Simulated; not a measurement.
Input, command and steps of a relaxation.

```yaml
crystal:
  lattice:
    - [4.7147508305, 0.0, 0.0]
    - [-2.3573754152, 4.0830939917, 0.0]
    - [0.0, 0.0, 6.7353588941]
  atoms:
    - { symbol: Bi, position: [0.0, 0.0, 0.0] }
    - { symbol: Bi, position: [0.0, 0.0, 0.5] }
    - { symbol: Te, position: [0.3333333333, 0.6666666667, 0.25] }
    - { symbol: Te, position: [0.6666666667, 0.3333333333, 0.75] }
basis:
  ecutwfc: 420
kpoints:
  mp_grid: { grid: [6, 6, 4] }
hamiltonian:
  xc: pbe
scf:
  occupations: { method: gaussian, width: 0.1 }
  lower_state_search: "off"
output:
  forces: true
  stress: true
  eigenvalues: true
relax:
  adjacent_minimum: "off"
  f_tol: 0.04
  max_steps: 70
  cell: { stress_tol: 0.4 }
```

```bash
dft run input.yaml --threads 1 --pin off --max-ram 2560MiB --backend cpu --events-out ev --progress --plain --runs-dir out
```

The calculation used an electronic-structure code, DFT PBE, scalar-relativistic, plane waves, PAW.

Of 4 frames 4 are shown, positions in Å and forces in eV/Å; the SCF threshold varies from step to step. Steps run on the plane waves of an earlier cell, with a Pulay correction in the pressure. The basis is chosen afresh for the last frame, the zero of the energies, and at times for earlier ones too; energy and pressure step there, also at an unchanged geometry.

```xyz
4
Lattice="4.7148 0.0000 0.0000 -2.3574 4.0831 0.0000 0.0000 0.0000 6.7354" Properties=species:S:1:pos:R:3:forces:R:3 pbc="T T T" step=1 free_energy_over_end_meV_per_atom=53.39 pressure_GPa=5.39
Bi    0.0000    0.0000    0.0000    0.0000    0.0000    0.0000
Bi    0.0000    0.0000    3.3677    0.0000    0.0000    0.0000
Te    0.0000    2.7221    1.6838    0.0000    0.0000    0.0000
Te    2.3574    1.3610    5.0515    0.0000    0.0000    0.0000
4
Lattice="4.8937 0.0000 0.0000 -2.4468 4.2380 0.0000 0.0000 0.0000 7.0641" Properties=species:S:1:pos:R:3:forces:R:3 pbc="T T T" step=2 free_energy_over_end_meV_per_atom=4.23 pressure_GPa=-1.00
Bi    0.0000    0.0000    0.0000    0.0000    0.0000    0.0000
Bi    0.0000    0.0000    3.5320    0.0000    0.0000    0.0000
Te    0.0000    2.8254    1.7660    0.0000    0.0000    0.0000
Te    2.4468    1.4127    5.2980    0.0000    0.0000    0.0000
4
Lattice="4.8446 0.0000 0.0000 -2.4223 4.1955 0.0000 0.0000 0.0000 7.0643" Properties=species:S:1:pos:R:3:forces:R:3 pbc="T T T" step=3 free_energy_over_end_meV_per_atom=0.54 pressure_GPa=-0.19
Bi    0.0000    0.0000    0.0000    0.0000    0.0000    0.0000
Bi    0.0000    0.0000    3.5321    0.0000    0.0000    0.0000
Te    0.0000    2.7970    1.7661    0.0000    0.0000    0.0000
Te    2.4223    1.3985    5.2982    0.0000    0.0000    0.0000
4
Lattice="4.8446 0.0000 0.0000 -2.4223 4.1955 0.0000 0.0000 0.0000 7.0643" Properties=species:S:1:pos:R:3:forces:R:3 pbc="T T T" step=4 free_energy_over_end_meV_per_atom=0.00 pressure_GPa=-0.20
Bi    0.0000    0.0000    0.0000    0.0000    0.0000    0.0000
Bi    0.0000    0.0000    3.5321    0.0000    0.0000    0.0000
Te    0.0000    2.7970    1.7661    0.0000    0.0000    0.0000
Te    2.4223    1.3985    5.2982    0.0000    0.0000    0.0000
```

The start puts this composition into another compound's structure type, which needn't suit it. At the end the space group is P6_3/mmc (tolerance 0.05 Å).

Time: 13 s on 1 thread of Intel(R) Xeon(R) 6975P-C (Granite Rapids), on a shared host, peak memory 0.49 GiB.

The k mesh is coarse. Spin–orbit coupling is left out, which can shift energies with elements as heavy as these.